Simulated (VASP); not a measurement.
# LuP in VASP: one cell, several levels of theory

Zincblende LuP, under +1.0 % strain along z alone is computed at one geometry. Runs: PBE, r2SCAN. The results are then set beside those of the unnamed code for the same cell. This is a trial cell built on a prototype, not taken from a measured structure, and it needn't be the compound's ground state.

Program: VASP 6.6.1. PAW datasets, plane waves. The cell comes from a prototype generator: it can be a known phase or a hypothetical one. Spin polarisation is off.

### 1 Starting point

The cell comes from an earlier relaxation with r2SCAN in another program, then strained, with the atoms relaxed again.

The symmetry is I-4m2 (No. 119, tetragonal); conventional cell a = 4.340 Å, c = 6.199 Å, 29.19 Å³ an atom. Lu has 4 P at 2.67 Å; P has 4 Lu at 2.67 Å.

Coordinates:

```cif
data_structure
_symmetry_space_group_name_H-M 'I-4m2'
_symmetry_Int_Tables_number 119
_cell_length_a 4.3399
_cell_length_b 4.3399
_cell_length_c 6.1989
_cell_angle_alpha 90.000
_cell_angle_beta 90.000
_cell_angle_gamma 90.000
_cell_volume 116.75
loop_
_atom_site_label
_atom_site_type_symbol
_atom_site_symmetry_multiplicity
_atom_site_Wyckoff_symbol
_atom_site_fract_x
_atom_site_fract_y
_atom_site_fract_z
_atom_site_occupancy
Lu1 Lu 2 a 0.00000 0.00000 0.00000 1
P1 P 2 d 0.50000 0.00000 0.25000 1
```

### 2 PBE at this geometry

File INCAR:

```
ENCUT = 520.000000
SIGMA = 0.020000
EDIFF = 1.00e-07
GGA = PE
PREC = Accurate
IBRION = -1
ISIF = 2
ISMEAR = -1
NBANDS = 14
NELM = 120
NSW = 0
LASPH = .TRUE.
LCHARG = .FALSE.
LWAVE = .FALSE.
LREAL = .FALSE.
```

File KPOINTS:

```
KPOINTS created by Atomic Simulation Environment
0
Gamma
8 8 8
0 0 0
```

File KPOINTS_OPT:

```
special points
6
Reciprocal
0.0000000000 0.0000000000 0.0000000000 1
-0.5000000000 -0.5000000000 0.0000000000 1
-0.3750000000 -0.3750000000 0.2500000000 1
-0.3750000000 0.0000000000 0.3750000000 1
0.0000000000 0.0000000000 0.5000000000 1
-0.5000000000 -0.2500000000 0.2500000000 1
```

File POSCAR:

```
Lu P
 1.0000000000000000
     0.0000000000000000    3.0687482069000001    3.0994356889999999
     3.0687482069000001    0.0000000000000000    3.0994356889999999
     3.0687482069000001    3.0687482069000001    0.0000000000000000
 Lu  P
   1   1
Cartesian
  0.0000000000000000  0.0000000000000000  0.0000000000000000
  1.5343741034500000  1.5343741034500000  1.5497178444999999
```

The run uses the recommended PBE PAW datasets (14 valence electrons a neutral cell).

The run is started by

```console
mpirun -np 1 vasp_std
```

Standard output, without the iteration lines:

```text
POSCAR found type information on POSCAR LuP
 POSCAR found :  2 types and       2 ions
 LDA part: xc-table for (Slater+PW92), standard interpolation
 POSCAR, INCAR and KPOINTS ok, starting setup
 FFT: planning ... GRIDC
 FFT: planning ... GRID_SOFT
 FFT: planning ... GRID
 WAVECAR not read
 entering main loop
 Start KPOINTS_OPT (optional k-point list driver)
k-point batch [1-6\6]
```

OSZICAR:

```text
N       E                     dE             d eps       ncg     rms          rms(c)
DAV:   1     0.420753964819E+02    0.42075E+02   -0.63535E+03  2464   0.980E+02
DAV:   2    -0.104986299207E+02   -0.52574E+02   -0.49156E+02  2810   0.365E+02
DAV:   3    -0.128798197849E+02   -0.23812E+01   -0.23701E+01  2666   0.520E+01
DAV:   4    -0.129030773435E+02   -0.23258E-01   -0.23236E-01  2348   0.378E+00
DAV:   5    -0.129036985815E+02   -0.62124E-03   -0.62115E-03  2464   0.585E-01    0.203E+01
DAV:   6    -0.119839831600E+02    0.91972E+00   -0.16602E+00  2802   0.125E+01    0.134E+01
DAV:   7    -0.119629563711E+02    0.21027E-01   -0.46587E-01  2864   0.685E+00    0.457E+00
DAV:   8    -0.119586251836E+02    0.43312E-02   -0.59879E-02  2926   0.275E+00    0.237E-01
DAV:   9    -0.119584046392E+02    0.22054E-03   -0.37694E-03  2908   0.610E-01    0.124E-01
DAV:  10    -0.119587274537E+02   -0.32281E-03   -0.50787E-04  2688   0.129E-01    0.112E-01
DAV:  11    -0.119587522734E+02   -0.24820E-04   -0.16313E-04  2654   0.151E-01    0.233E-02
DAV:  12    -0.119587564332E+02   -0.41599E-05   -0.13029E-05  2100   0.240E-02    0.895E-03
DAV:  13    -0.119587570293E+02   -0.59609E-06   -0.11071E-06  2900   0.975E-03    0.969E-04
DAV:  14    -0.119587569320E+02    0.97279E-07   -0.21697E-08  1504   0.249E-03
   1 F= -.11958757E+02 E0= -.11958757E+02  d E =-.144486E-10
       N       E                     dE             ncg
DAV:   1     0.491363462096E+03   -0.30568E+04      246
DAV:   2     0.212912038747E+03   -0.27845E+03      282
DAV:   3     0.200239866144E+03   -0.12672E+02      234
DAV:   4     0.200115161257E+03   -0.12470E+00      256
DAV:   5     0.200110393123E+03   -0.47681E-02      232
DAV:   6     0.200110269578E+03   -0.12354E-03      264
DAV:   7     0.200110267862E+03   -0.17160E-05      240
DAV:   8     0.200110267843E+03   -0.19525E-07      180
```

The lines after F= are the extra pass for the points of KPOINTS_OPT, at fixed density; their E is not a total energy.

Parts of OUTCAR:

```text
k-points           NKPTS =     59   k-points in BZ     NKDIM =     59   number of bands    NBANDS=     14

   NELECT =      14.0000    total number of electrons

   dimension x,y,z NGX =    32 NGY =   32 NGZ =   32
   dimension x,y,z NGXF=    64 NGYF=   64 NGZF=   64

  energy-cutoff  :      520.00
  volume of cell :       58.38
      direct lattice vectors                 reciprocal lattice vectors
     0.000000000  3.068748207  3.099435689    -0.162932885  0.162932885  0.161319689
     3.068748207  0.000000000  3.099435689     0.162932885 -0.162932885  0.161319689
     3.068748207  3.068748207  0.000000000     0.162932885  0.162932885 -0.161319689

 k-points in reciprocal lattice and weights: KPOINTS created by Atomic Simulation Env
   0.00000000  0.00000000  0.00000000       0.002
   0.12500000  0.00000000  0.00000000       0.016
   0.25000000  0.00000000  0.00000000       0.016
   0.37500000  0.00000000  0.00000000       0.016
   0.50000000  0.00000000  0.00000000       0.008
   0.12500000  0.12500000  0.00000000       0.004
   0.25000000  0.12500000  0.00000000       0.016
   0.37500000  0.12500000  0.00000000       0.016
[... 51 more k-points ...]

 E-fermi :   1.6963

 k-point     1 :       0.0000    0.0000    0.0000
  band No.  band energies     occupation
      1     -24.3930      2.00000
      2     -24.3930      2.00000
      3     -24.3877      2.00000
      4      -7.5992      2.00000
      5       0.5578      2.00000
      6       0.5751      2.00000
      7       0.5751      2.00000
      8       4.2693      0.00000
      9       5.1113      0.00000
     10       5.1886      0.00000
     11       8.7690      0.00000
     12       8.8377      0.00000
     13       8.8377      0.00000
     14      10.5574      0.00000

 k-point     2 :       0.1250    0.0000    0.0000
  band No.  band energies     occupation
      1     -24.4003      2.00000
      2     -24.3941      2.00000
      3     -24.3901      2.00000
      4      -7.4875      2.00000
      5       0.2315      2.00000
      6       0.6156      2.00000
      7       0.6305      2.00000
      8       4.8652      0.00000
      9       5.0105      0.00000
     10       5.0710      0.00000
     11       8.3498      0.00000
     12       9.0339      0.00000
     13       9.0695      0.00000
     14       9.7021      0.00000

 k-point     3 :       0.2500    0.0000    0.0000
  band No.  band energies     occupation
      1     -24.4199      2.00000
      2     -24.3969      2.00000
      3     -24.3935      2.00000
      4      -7.2050      2.00000
      5      -0.3322      2.00000
      6       0.7268      2.00000
      7       0.7516      2.00000
      8       4.9415      0.00000
      9       4.9850      0.00000
     10       5.8530      0.00000
     11       7.2298      0.00000
     12       8.6918      0.00000
     13       8.6996      0.00000
     14       8.9783      0.00000

 k-point     4 :       0.3750    0.0000    0.0000
  band No.  band energies     occupation
      1     -24.4398      2.00000
      2     -24.3997      2.00000
      3     -24.3967      2.00000
      4      -6.9024      2.00000
      5      -0.7119      2.00000
      6       0.8121      2.00000
      7       0.8485      2.00000
      8       5.2116      0.00000
      9       5.2289      0.00000
     10       5.4038      0.00000
     11       6.8268      0.00000
     12       7.6593      0.00000
     13       7.6610      0.00000
     14       9.9545      0.00000

 k-point     5 :       0.5000    0.0000    0.0000
  band No.  band energies     occupation
      1     -24.4480      2.00000
      2     -24.4009      2.00000
      3     -24.3980      2.00000
      4      -6.7703      2.00000
      5      -0.8325      2.00000
      6       0.8384      2.00000
      7       0.8798      2.00000
      8       4.9525      0.00000
      9       5.5529      0.00000
     10       5.5544      0.00000
     11       6.7491      0.00000
     12       7.0134      0.00000
     13       7.0147      0.00000
     14      11.2468      0.00000

 k-point     6 :       0.1250    0.1250    0.0000
  band No.  band energies     occupation
      1     -24.3962      2.00000
      2     -24.3958      2.00000
      3     -24.3958      2.00000
      4      -7.4510      2.00000
      5       0.1282      2.00000
      6       0.6545      2.00000
      7       0.6545      2.00000
      8       4.6110      0.00000
      9       5.0937      0.00000
     10       5.3396      0.00000
     11       8.6669      0.00000
     12       8.6669      0.00000
     13       9.1026      0.00000
     14       9.2883      0.00000

 k-point     7 :       0.2500    0.1250    0.0000
  band No.  band energies     occupation
      1     -24.4129      2.00000
      2     -24.3990      2.00000
      3     -24.3967      2.00000
      4      -7.2250      2.00000
      5      -0.2908      2.00000
      6       0.7223      2.00000
      7       0.7653      2.00000
      8       4.3227      0.00000
      9       5.4251      0.00000
     10       6.0182      0.00000
     11       7.4038      0.00000
     12       8.2786      0.00000
     13       8.8125      0.00000
     14       9.6743      0.00000

 k-point     8 :       0.3750    0.1250    0.0000
  band No.  band energies     occupation
      1     -24.4325      2.00000
      2     -24.4018      2.00000
      3     -24.4000      2.00000
      4      -6.9255      2.00000
      5      -0.6211      2.00000
      6       0.7151      2.00000
      7       0.8800      2.00000
      8       4.4210      0.00000
      9       5.5695      0.00000
     10       5.5909      0.00000
     11       7.2408      0.00000
     12       7.4723      0.00000
     13       8.4741      0.00000
     14       9.7957      0.00000

 k-point     9 :       0.5000    0.1250    0.0000
  band No.  band energies     occupation
      1     -24.4445      2.00000
      2     -24.4030      2.00000
      3     -24.4026      2.00000
      4      -6.7315      2.00000
      5      -0.7359      2.00000
      6       0.6410      2.00000
      7       0.9375      2.00000
      8       4.5623      0.00000
      9       5.2126      0.00000
     10       5.5967      0.00000
     11       7.0695      0.00000
     12       7.2592      0.00000
     13       7.6657      0.00000
     14      11.1743      0.00000

 k-point    10 :      -0.3750    0.1250    0.0000
  band No.  band energies     occupation
      1     -24.4427      2.00000
      2     -24.4033      2.00000
      3     -24.4009      2.00000
      4      -6.7746      2.00000
      5      -0.6950      2.00000
      6       0.6099      2.00000
      7       0.9279      2.00000
      8       4.8257      0.00000
      9       5.0244      0.00000
     10       5.5384      0.00000
     11       7.1009      0.00000
     12       7.4756      0.00000
     13       7.8092      0.00000
     14      10.5265      0.00000

 k-point    11 :      -0.2500    0.1250    0.0000
  band No.  band energies     occupation
      1     -24.4288      2.00000
      2     -24.3998      2.00000
      3     -24.3977      2.00000
      4      -7.0243      2.00000
      5      -0.4963      2.00000
      6       0.6383      2.00000
      7       0.8452      2.00000
      8       4.6601      0.00000
      9       5.3042      0.00000
     10       5.8137      0.00000
     11       7.0926      0.00000
     12       7.9066      0.00000
     13       8.8839      0.00000
     14       9.3688      0.00000

 k-point    12 :      -0.1250    0.1250    0.0000
  band No.  band energies     occupation
      1     -24.4117      2.00000
      2     -24.3949      2.00000
      3     -24.3938      2.00000
      4      -7.3172      2.00000
      5      -0.1167      2.00000
      6       0.6431      2.00000
      7       0.7158      2.00000
      8       4.7303      0.00000
      9       5.1287      0.00000
     10       5.6649      0.00000
     11       7.7230      0.00000
     12       8.3477      0.00000
     13       9.5687      0.00000
     14       9.7454      0.00000

 k-point    13 :       0.2500    0.2500    0.0000
  band No.  band energies     occupation
      1     -24.4163      2.00000
      2     -24.4028      2.00000
      3     -24.4028      2.00000
      4      -7.0736      2.00000
      5      -0.5522      2.00000
      6       0.8764      2.00000
      7       0.8764      2.00000
      8       3.7353      0.00000
      9       5.7516      0.00000
     10       6.6986      0.00000
     11       7.3325      0.00000
     12       7.7927      0.00000
     13       7.7927      0.00000
     14       9.9333      0.00000

[... the tables of k-points 14 to 59 left out ...]

  Total        0.0511141      0.0511141      0.0119430      0.0000000      0.0000000      0.0000000
  in kB        1.4028670      1.4028670      0.3277840      0.0000000      0.0000000      0.0000000
  external PRESSURE =       1.0445060 kB  Pullay stress =       0.0000000 kB

 POSITION                                       TOTAL-FORCE (eV/Angst)
 -----------------------------------------------------------------------------------
      0.00000      0.00000      0.00000        -0.000000     -0.000000      0.000000
      1.53437      1.53437      1.54972         0.000000      0.000000     -0.000000
 -----------------------------------------------------------------------------------
    total drift:                               -0.000000     -0.000000     -0.000000

  FREE ENERGIE OF THE ION-ELECTRON SYSTEM (eV)
  ---------------------------------------------------
  free  energy   TOTEN  =       -11.9587569320 eV

  energy  without entropy=      -11.9587569320  energy(sigma->0) =      -11.95875693
```

Hardware: 1 MPI rank of Intel Xeon Platinum 8488C, shared host.

The levels at the points of KPOINTS_OPT are read from vasprun.xml.

Near the gap, in eV above the top of the last filled band v; c is the band after it:

| point | v−1 | v | c | c+1 |
| --- | --- | --- | --- | --- |
| Γ | -0.72 | -0.72 | 2.97 | 3.81 |
| X | 0.00 | 0.00 | 1.67 | 3.28 |
| U | -0.87 | -0.10 | 1.97 | 3.76 |
| K | -0.88 | -0.14 | 1.97 | 3.76 |
| L | -0.46 | -0.42 | 3.65 | 4.25 |
| W | -1.35 | -0.11 | 1.86 | 3.62 |

Gap with PBE: 1.67 eV, direct (X). The pressure is 0.10 GPa; the forces vanish within 0.01 eV/Å.

(Part 1 of 2 ends here.)

Wall-clock times with 2 atoms in the input: PBE single point, 46 s; r2SCAN single point, 1.9 min. They ran on one MPI rank of Intel Xeon Platinum 8488C. Each time covers all that its run computed. The machines were shared with other jobs.
